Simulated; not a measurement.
## LuPO₄ — ¹⁷⁶Lu nuclear quadrupole resonance

Cell: a COD entry, ions relaxed with PBE at fixed cell.

```cif
data_LuPO4
_symmetry_space_group_name_H-M 'I4_1/amd:1'
_symmetry_Int_Tables_number 141
_cell_length_a 6.7920
_cell_length_b 6.7920
_cell_length_c 5.9550
_cell_angle_alpha 90.000
_cell_angle_beta 90.000
_cell_angle_gamma 90.000
loop_
_atom_site_label
_atom_site_type_symbol
_atom_site_symmetry_multiplicity
_atom_site_Wyckoff_symbol
_atom_site_fract_x
_atom_site_fract_y
_atom_site_fract_z
Lu Lu 4 a 0.0000 0.5000 0.2500
P P 4 b 0.0000 0.0000 0.5000
O O 16 h 0.0000 0.1777 0.3372
```

One atom of each set is listed; the run and its k-mesh use a cell of 12 atoms with edges of 5.65, 5.65, 5.65 Å.

All values are calculated (DFT, r2SCAN, plane waves and PAW, scalar-relativistic, 500 eV cutoff, Γ-centred 5×5×5 k-points, Fermi–Dirac smearing 0.02 eV), not measured.

¹⁷⁶Lu: I = 7, Q = 4970 mb (year-2017 value). Static lattice, zero field.

**Question.** Predict the zero-field ¹⁷⁶Lu lines of each site.

**Answer.** The lines follow from diagonalising the quadrupole Hamiltonian.

```tsv
site	atoms	V_zz (10²¹ V/m²)	C_Q (MHz)	η	line frequencies (MHz)
Lu	2	-2.22	-267	0.00	2.20, 6.61, 11.0, 15.4, 19.8, 24.2, 28.6
```

**Question.** And for 175Lu (I = 7/2, Q = 3490 mb) on Lu?

**Answer.** C_Q scales with Q to -188 MHz, with lines at 13.4, 26.8, 40.2 MHz.

An axis of threefold or higher order runs through Lu, so V_zz lies along it and η is zero.

The largest force is 0.5 eV/Å, so the atoms aren't at the calculated equilibrium and relaxing them would move these values. Without spin–orbit coupling the gradients at and beside Lu can be off by some per cent, at some sites by more.

Hardware: 1 thread of Arm Neoverse V2 (aarch64; 8 cores open to the job, memory cap 2.5 GiB, no GPU), a shared host with a load of 0.4 a core. Wall time 30 s, CPU time 30 s, peak memory 0.88 GiB.
